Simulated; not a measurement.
Free-standing sheet of LaOF:

```
CELL_PARAMETERS angstrom
3.79099 0.00000 0.00000
0.00000 3.79099 0.00000
0.00000 0.00000 34.00000
ATOMIC_POSITIONS crystal
La 0.00000 0.50000 0.53944
La 0.50000 0.00000 0.46056
O 0.00000 0.00000 0.50000
O 0.50000 0.50000 0.50000
F 0.50000 0.00000 0.56845
F 0.00000 0.50000 0.43155
```

The calculation used DFT PBE+D3(BJ), scalar-relativistic, plane waves, PAW. Cutoff 420 eV; k points 6×6×1 on the computed 6-atom cell (Γ-centred); Gaussian smearing, width 0.02 eV; no spin polarisation. No periodic images along c.

Without a field its gap is 4.15 eV.

Question: An external electric field is applied along +c with the atoms held. How do the gap, the energy and the largest force respond?

Answer: 
```csv
field (V/Å),gap,ΔE (meV/cell),largest force (eV/Å)
-0.20,3.95 eV,-7.4,0.190
+0.10,4.14 eV,-1.9,0.094
+0.20,3.95 eV,-7.4,0.190
+0.35,3.57 eV,-22.7,0.334
```

All gaps are read on the mesh alone; along a band path they come out up to 0.02 eV smaller.

Spin-orbit coupling is left out, which matters for the bands of heavy elements. Empty f levels come out too low without a Hubbard U and can form the conduction band's edge or flat bands above it. The sheet is a generated trial structure of the MOX type, which may not exist.

The energies follow ΔE = −p·F − ½·α·F² with |p| = 0.000 e·Å and α = 0.370 e·Å²/V a cell (5.3 Å³ as a polarisability volume), for clamped atoms. The linear term vanishes, as it must for a sheet whose faces are alike.

Wall-clock times with 6 atoms in the input: PBE+D3(BJ) cell relaxation, 16 s; PBE+D3(BJ) single point (4 runs), 28 to 33 s each. They ran on 2 threads of Arm Neoverse V2. Launch command: `dft run input.yaml --threads 2 --pin off --max-ram 5632MiB --backend cpu --events-out ev --progress --plain --runs-dir out`. The times give a sense of scale, and aren't a controlled comparison. The hosts were shared with other jobs. The program was a development build.
